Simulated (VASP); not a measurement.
Write the native input for VASP 6.6.1 that does the following.

```yaml
Task: relaxation of cell and atoms
Functional: PBE
Potentials_or_basis: VASP PAW PBE potentials, release 64 (Ti_sv, Si)
Cutoff: 520 eV
k_mesh: 4 × 4 × 4
Occupations: gaussian, width 0.15 eV
Spin: no spin polarisation
Further_INCAR_settings: PREC = Normal; ALGO = Fast; EDIFF = 0.0001; IBRION = 2; EDIFFG = -0.08; NSW = 24; ISIF = 3
```

The structure of Ti2Si lies in POSCAR:

```
Ti2Si
1.0
    0.0000000000      3.5418775800      3.5418775800
    3.5418775800      0.0000000000      3.5418775800
    3.5418775800      3.5418775800      0.0000000000
Ti Si
4 2
Direct
    0.1250000000      0.1250000000      0.1250000000
    0.6250000000      0.1250000000      0.1250000000
    0.1250000000      0.1250000000      0.6250000000
    0.1250000000      0.6250000000      0.1250000000
    0.5000000000      0.5000000000      0.5000000000
    0.7500000000      0.7500000000      0.7500000000
```

The cell was built by a generator and needn't be a form met in nature.

These files were run (other wordings do the same):

INCAR

```
PREC = Normal
ENCUT = 520
EDIFF = 1E-4
ISMEAR = 0
SIGMA = 0.15
LREAL = False
LASPH = True
NELM = 60
ALGO = Fast
ISIF = 3
LWAVE = False
LCHARG = False
GGA = PE
IBRION = 2
NSW = 24
EDIFFG = -0.08
```

KPOINTS

```
regular mesh
0
Gamma
  4 4 4
```

Potentials or basis: VASP PAW PBE potentials, release 64 (Ti_sv, Si).

The run is started by

```console
$ cat potpaw_PBE.64/Ti_sv/POTCAR potpaw_PBE.64/Si/POTCAR > POTCAR
$ mpirun -np 1 vasp_std > vasp.out
```

Results of the run:

The relaxed volume is 16.12 Å³/atom and the relaxed cell is a = 5.153 Å, b = 5.153 Å, c = 5.153 Å, α = 60.00°, β = 60.00°, γ = 60.00°. The space group after relaxing (to 0.05 Å) is Fd-3m (No. 227) and the energy gained by relaxing is 35.5 meV/atom. The ionic steps are 3, the pressure after relaxing is -0.2 GPa and the band gap on the k mesh is none (metal or under the smearing width).

Caveat: the k mesh is coarse (spacing up to 0.38 Å⁻¹), so the values aren't converged.

Wall time 91 s on 1 thread of Intel(R) Xeon(R) Platinum 8488C (Sapphire Rapids), with other jobs on the host, peak memory 0.16 GiB.
